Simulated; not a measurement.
# In4Se4 sheet: levels of theory, part 2 of 2

The task, for In4Se4 sheet: compare levels of theory.

DFT LDA, scalar-relativistic, plane waves, PAW, and further levels as typed in the inputs.

## Step 3: Single point: LDA with spin-orbit coupling

It takes the final geometry of step 2.

File input.yaml:

```yaml
crystal:
  lattice:
    - [4.0, 0.0, 0.0]
    - [-2.0, 3.4641016151, 0.0]
    - [0.0, 0.0, 50.915366404]
  atoms:
    - { symbol: Se, position: [0.3333333333, 0.6666666667, 0.1767639248] }
    - { symbol: In, position: [1.0, 1.0, 0.2012691555] }
    - { symbol: In, position: [1.0, 1.0, 0.2551285735] }
    - { symbol: Se, position: [0.3333333333, 0.6666666667, 0.2797323521] }
    - { symbol: Se, position: [0.0, 0.0, 0.3400974366] }
    - { symbol: In, position: [0.6666666667, 0.3333333333, 0.3646800978] }
    - { symbol: In, position: [0.6666666667, 0.3333333333, 0.4185344878] }
    - { symbol: Se, position: [0.0, 0.0, 0.4430427353] }
  periodic: [true, true, false]
scf:
  occupations: { method: gaussian, width: 0.01 }
  n_extra_bands: 8
output:
  eigenvalues: true
  eigenstates:
    kpoints:
      - [0.0, 0.0, 0.0]
      - [0.016667, 0.016667, 0.0]
      - [0.033333, 0.033333, 0.0]
      - [0.05, 0.05, 0.0]
      - [0.066667, 0.066667, 0.0]
      - [0.083333, 0.083333, 0.0]
      - [0.1, 0.1, 0.0]
      - [0.133333, 0.133333, 0.0]
      - [0.166667, 0.166667, 0.0]
      - [0.05, 0.0, 0.0]
      - [0.1, 0.0, 0.0]
      - [0.15, 0.0, 0.0]
    top_band: c3
    e_range: [-3, 4]
kpoints:
  mp_grid: { grid: [9, 9, 1] }
hamiltonian:
  xc: lda
  pseudopotentials: { kind: paw_fr }
magnetization:
  noncollinear: true
  spin_orbit: true
```

The run is started by

```sh
$ dft run input.yaml --threads 8 --pin off --max-ram 24576MiB --backend cpu --events-out ev --progress --plain --runs-dir out
```

The log of the run, shortened:

```text
Warning: RAYON_NUM_THREADS=8 ignored (pool sized by the plan → 8); use --threads N
scf.n_extra_bands = 8 over 116 filled bands (N_el = 116.0): the run solves 124 bands
[...]
Pseudopotentials: kind: paw_fr
Pseudopotential: Se, paw_fr, valence charge 16, recommended cutoff 420 eV (normal), Se.paw#standard-fr
Pseudopotential: In, paw_fr, valence charge 13, recommended cutoff 420 eV (normal), In.paw#standard-fr
Functional definition: SPW92
[...]
non-collinear run that drives no moment, with spin-orbit: no starting moment large enough to seed its density (crystal.atoms[].spin), no starting occupations that ask for one, no magnetisation constraint and no magnetic field, so the semilocal B_xc is pinned to zero
Crystal: 8 atoms, lattice volume = 705.504 Å³
Basis set: ecut = 420 eV, 13863 PW (Γ)
Bands: 124, of which v1, the nominal top of the filled ones, is band 116 counted from 1 (115 counted from 0)
[...]
NSCF: frozen V_eff on 12 k-points
SCF converged after 12 iterations
Magnetization: |M| = 0.0000 μB,  M = (+0.0000, +0.0000, +0.0000) μB
Absolute magnetization: 0.0000 μB (∫|m|)
  site 0: m = (+0.0000, +0.0000, +0.0000) μB, |m| = 0.0000 μB  (R = 1.08 Å)
  site 1: m = (+0.0000, +0.0000, +0.0000) μB, |m| = 0.0000 μB  (R = 1.08 Å)
  site 2: m = (+0.0000, +0.0000, +0.0000) μB, |m| = 0.0000 μB  (R = 1.08 Å)
  site 3: m = (+0.0000, +0.0000, +0.0000) μB, |m| = 0.0000 μB  (R = 1.08 Å)
  site 4: m = (+0.0000, +0.0000, +0.0000) μB, |m| = 0.0000 μB  (R = 1.08 Å)
  site 5: m = (+0.0000, +0.0000, +0.0000) μB, |m| = 0.0000 μB  (R = 1.08 Å)
  site 6: m = (+0.0000, +0.0000, +0.0000) μB, |m| = 0.0000 μB  (R = 1.08 Å)
  site 7: m = (+0.0000, +0.0000, +0.0000) μB, |m| = 0.0000 μB  (R = 1.08 Å)
Free energy (F): -43373.330648 eV
[...]
E sigma→0 (E₀):  -43373.330648 eV
Fermi energy:    -5.303783 eV
[...]
--- Band table (eV; the first three rows and the last of 12) ---
[...]
```

Wall time 88 s (8 threads of Intel Xeon Platinum 8488C (Sapphire Rapids), shared host); peak memory 11 GiB.

## Step 4: Single point: r2SCAN, no spin

It takes the final geometry of step 2.

Edit input.yaml of step 3 so:

```diff
@@ -17,3 +17,3 @@
   occupations: { method: gaussian, width: 0.01 }
-  n_extra_bands: 8
+  n_extra_bands: 6
 output:
@@ -39,6 +39,2 @@
 hamiltonian:
-  xc: lda
-  pseudopotentials: { kind: paw_fr }
-magnetization:
-  noncollinear: true
-  spin_orbit: true
+  xc: r2scan
```

The run is started by

```sh
$ dft run input.yaml --threads 8 --pin off --max-ram 24576MiB --backend cpu --events-out ev --progress --plain --runs-dir out
```

The log of the run, shortened:

```text
Warning: RAYON_NUM_THREADS=8 ignored (pool sized by the plan → 8); use --threads N
scf.n_extra_bands = 6 over 58 filled bands (N_el = 116.0): the run solves 64 bands
[...]
[... 1 set-up line as earlier in the session ...]
Pseudopotential: Se, paw, valence charge 16, recommended cutoff 500 eV (meta_gga), Se.paw
Pseudopotential: In, paw, valence charge 13, recommended cutoff 500 eV (meta_gga), In.paw
Functional definition: r2SCAN
[...]
Crystal: 8 atoms, lattice volume = 705.504 Å³
Basis set: ecut = 500 eV, 18011 PW (Γ), exchange–correlation on 120×120×1500 points (64 copies of the dense FFT grid, shifted against one another)
Bands: 64, of which v1, the nominal top of the filled ones, is band 58 counted from 1 (57 counted from 0)
[... 2 set-up lines as earlier in the session ...]
k-points: 12 of 81 (time reversal used)
[...]
SCF iter   1: F=—  HF=-44365.088737 eV  |F-HF|=—  |Δ(HF+E_count)|=         —  Δρ=3.26e-3  dr2=7.84e-2  dr2_τ=3.41e-2  ethr=1.77e-3  ⟨swp⟩=10.7  Hψ=3938  notcnv=0
[...]
SCF iter  10: F=-44365.118438 eV  HF=-44365.118438 eV  |F-HF|=1.05e-8  |Δ(HF+E_count)|=   1.53e-7  Δρ=9.77e-7  dr2=6.41e-9  dr2_τ=2.57e-10  ethr=8.62e-11  ⟨swp⟩=12.8  Hψ=2354  notcnv=0
[...]
NSCF: frozen V_eff on 12 k-points
SCF converged after 10 iterations
Free energy (F): -44365.118438 eV
[...]
E sigma→0 (E₀):  -44365.118438 eV
Fermi energy:    -5.076216 eV
[...]
--- Band table (eV; the first three rows and the last of 12) ---
[...]
```

Wall time 20 s (8 threads of Intel Xeon Platinum 8488C (Sapphire Rapids), shared host); peak memory 3.5 GiB.

## Step 5: Single point: HSE06, mesh 6×6×1

It takes the final geometry of step 2.

Edit input.yaml of step 4 so:

```diff
@@ -36,5 +36,9 @@
     e_range: [-3, 4]
+  write_density: true
+  write_potential: true
+  elf: true
+  volumetric_format: npy
 kpoints:
-  mp_grid: { grid: [9, 9, 1] }
+  mp_grid: { grid: [6, 6, 1] }
 hamiltonian:
-  xc: r2scan
+  xc: hse06
```

The run is started by

```sh
$ dft run input.yaml --threads 8 --pin off --max-ram 24576MiB --backend cpu --events-out ev --progress --plain --runs-dir out
```

The log of the run, shortened:

```text
Warning: RAYON_NUM_THREADS=8 ignored (pool sized by the plan → 8); use --threads N
scf.n_extra_bands = 6 over 58 filled bands (N_el = 116.0): the run solves 64 bands
[...]
[... 3 set-up lines as earlier in the session ...]
Functional definition: HSE06
[...]
Crystal: 8 atoms, lattice volume = 705.504 Å³
Basis set: ecut = 420 eV, 13863 PW (Γ)
Bands: 64, of which v1, the nominal top of the filled ones, is band 58 counted from 1 (57 counted from 0)
[... 2 set-up lines as earlier in the session ...]
k-points: 7 of 36 (time reversal used)
[...]
SCF iter   1: F=—  HF=-44271.690630 eV  |F-HF|=—  |Δ(HF+E_count)|=         —  Δρ=1.30e-3  dr2=5.79e-2  ethr=1.77e-3  ⟨swp⟩=7.7  Hψ=1845  notcnv=0
[...]
SCF 1 stopped early in 7 iterations: F = -44271.687379 eV  dr2 = 7.40e-6
[...]
Frozen-core exchange: fock
[...]
Frozen-core exchange: fock
[...]
SCF iter   7: F=-44293.841748 eV  HF=-44293.841748 eV  |F-HF|=1.79e-8  |Δ(HF+E_count)|=   4.78e-8  Δρ=9.00e-7  dr2=2.10e-8  ethr=7.66e-11  ⟨swp⟩=4.0  Hψ=1008  notcnv=0
[...]
hybrid outer 2: dexx = +2.135e-6 eV, tail = 1.29e-7 eV, Δε = 2.98e-3 eV (about 1.38e-4 eV left of the loop's levels)
NSCF: frozen V_eff on 12 k-points
WARN: The output density's exchange-correlation potential varies sharply where the density is thin. Do not read a vacuum level from v_tot or v_xc, or from such a field of the output density. On a cell that repeats whose density bears no net charge and no dipole along the vacuum's axis use [...]
hybrid SCF converged: 2 outer / 16 inner (+7 warm-up), last move |dexx| = 2.14e-6 eV, tail = 1.29e-7 eV
Stability not checked: this state was not tested for a lower state beside it, because the functional holds exact exchange (a hybrid, or Hartree-Fock), whose exchange loop this test does not read (fock_operator; see scf.lower_state_search)
Free energy (F): -44293.841748 eV
Frozen-core exchange: fock
[...]
E sigma→0 (E₀):  -44293.841748 eV
Fermi energy:    -5.147522 eV
[...]
--- Band table (eV; the first three rows and the last of 7) ---
[...]
  the weakly bound empty levels are not read free of the cell's end (exact_exchange)
```

It took 7.5 min on 8 threads of Intel Xeon Platinum 8488C (Sapphire Rapids), shared host; peak memory 15 GiB.

Density in a lattice plane of the grid's cell (edges 4.00 and 50.92 Å, at 0.000 of the third edge), which holds In and Se.

Values in e/Å³, 12 rows by 6 columns:
```
 0.00  0.00  0.00  0.00  0.00  0.00
 0.00  0.00  0.00  0.00  0.00  0.00
 0.00  0.00  0.00  0.00  0.00  0.00
 0.00  0.00  0.00  0.00  0.00  0.00
 0.00  0.00  0.00  0.00  0.00  0.00
 0.00  0.00  0.00  0.00  0.00  0.00
 0.22  0.17  0.16  0.23  0.16  0.17
15.82  1.41  0.18  0.04  0.18  1.41
 9.85  2.04  0.15  0.07  0.15  2.04
 0.04  0.06  0.14  0.21  0.14  0.06
 0.00  0.00  0.00  0.00  0.00  0.00
 0.00  0.00  0.00  0.00  0.00  0.00
```
Columns run along the first of these edges and rows up along the second, over one cell in 6 and 12 even steps from the bottom left corner. Atoms in the plane (fractional): In at (0.00, 0.20), In at (0.00, 0.26), Se at (0.00, 0.34), Se at (0.00, 0.44).

ELF in the same plane.

Ten even steps from ' ' (0.00) to '@' (0.79):
```
            
            
            
            
            
            
            
            
            
            
++@@##  ##@@
    --==--  
++@@**..**@@
    ::**::  
  ::::::::::
  ::::==::::
    --**--  
            
            
            
```
Columns run along the first of these edges and rows up along the second, over one cell in 6 and 20 even steps from the bottom left corner. Atoms in the plane (fractional): In at (0.00, 0.20), In at (0.00, 0.26), Se at (0.00, 0.34), Se at (0.00, 0.44).

Both are smooth fields of the valence electrons: close to the nuclei they are not physical.

Outside the cores ELF peaks at 0.89 beside Se, off the lines to its neighbours, 1.0 Å from Se; 0.81 on the Se–In line, 0.9 Å from Se; 0.63 between the atoms, 1.5 Å from In.

## Step 6: The runs side by side

What follows sums up all 2 parts.

```
step                         level  k mesh  energy (eV)  gap on the mesh (eV)     time
   2                           LDA   9×9×1   -43365.339                  0.92     13 s
   3  LDA with spin-orbit coupling   9×9×1   -43373.331                  0.90     88 s
   4                        r2SCAN   9×9×1   -44365.118                  1.53     20 s
   5                         HSE06   6×6×1   -44293.842                  1.89  7.5 min
```

Totals of different systems or levels have different zeros; only balanced differences at one level mean anything.

What this shows: The rows set the runs side by side; convergence of the settings was not tested in this session.
